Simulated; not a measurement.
Theory: DFT PBE, scalar-relativistic, plane waves, PAW. Settings: cutoff 420 eV, Γ-centred meshes spaced at most about 0.3 Å⁻¹, and about 0.25 Å⁻¹ or finer for metals (2π included), Gaussian smearing. Collinear spin in cells that started with moments and kept them past the coarse steps, no spin elsewhere.

These are static total energies at zero pressure. All come from trial cells, and lower structures may exist.

Question: Which of these relaxed structures of CaCoB2 is the lowest in energy?
1.

Space group P6/mmm (No. 191). a = 3.465 Å, b = 3.465 Å, c = 5.230 Å, α = 90.00°, β = 90.00°, γ = 120.00°
```
atom  site  symmetry       x       y       z
  Ca    1a     6/mmm  0.0000  0.0000  0.0000
  Co    1b     6/mmm  0.0000  0.0000  0.5000
   B    2d      -6m2  0.3333  0.6667  0.5000
```

2.

Space group P4/mmm (No. 123). a = 2.826 Å, b = 2.826 Å, c = 5.738 Å, α = 90.00°, β = 90.00°, γ = 90.00°
```csv
atom,site,symmetry,x,y,z
Ca,1b,4/mmm,0.0000,0.0000,0.5000
Co,1a,4/mmm,0.0000,0.0000,0.0000
B,2h,4mm,0.5000,0.5000,0.1535
```

3.

Space group P-6m2 (No. 187). a = 3.323 Å, b = 3.323 Å, c = 5.378 Å, α = 90.00°, β = 90.00°, γ = 120.00°
| atom | site | symmetry | x | y | z |
| --- | --- | --- | --- | --- | --- |
| Ca | 1e | -6m2 | 0.6667 | 0.3333 | 0.0000 |
| Co | 1b | -6m2 | 0.0000 | 0.0000 | 0.5000 |
| B | 2h | 3m. | 0.3333 | 0.6667 | 0.3461 |

4.

Space group Cmmm (No. 65). a = 3.126 Å, b = 9.870 Å, c = 4.990 Å, α = 90.00°, β = 90.00°, γ = 90.00°
| atom | site | symmetry | x | y | z |
| --- | --- | --- | --- | --- | --- |
| Ca | 2a | mmm | 0.0000 | 0.0000 | 0.0000 |
| Co | 2c | mmm | 0.5000 | 0.0000 | 0.5000 |
| B | 4i | m2m | 0.0000 | 0.7364 | 0.0000 |

Answer: 1. It has space group P6/mmm (No. 191); the next, 3, with space group P-6m2 (No. 187), lies 12 meV/atom higher. Largest moments: 1 no spin, 3 no spin, 2 0.8 μB, 4 2.0 μB. Counting B atoms around Ca and Co (those within 1.25 times the shortest such distance or 1.15 times the sum of covalent radii, 1.27 where that leaves under three; the shortest distance is added where it exceeds 1.18 times the sum of covalent radii), the lowest has Ca 12 from 3.3 Å, Co 6 and the next has Ca 6, Co 6. The next holds B–B pairs (shortest 1.66 Å); in the lowest the shortest B–B distance is 2.00 Å, near bonding range too. Even the lowest lies +0.07 eV/atom against the elements.

For metals, differences of a few meV/atom aren't resolved. Another magnetic order may lie lower. Trial moments died out on the coarse mesh in P6/mmm and P-6m2; another magnetic start might hold. With atoms moved at random, P-6m2 came back. Other cells relaxed within their symmetry can be saddle points. Some types were kept out of the candidates beforehand, so the set may lack a known form.

Wall-clock times with 4 atoms in the input, where recorded: PBE single point (2 runs), 6.8 to 10 s each; PBE cell relaxation (4 runs), 78 s to 22 min each. They ran on one thread of Intel Xeon Platinum 8259CL (Skylake/Cascade Lake). Launch command: `dft run input.yaml --threads 1 --pin off --max-ram 2560MiB --backend cpu --events-out ev --progress --plain --runs-dir out`. The times give a sense of scale, and aren't a controlled comparison. The hosts were shared with other jobs. The program was a development build.
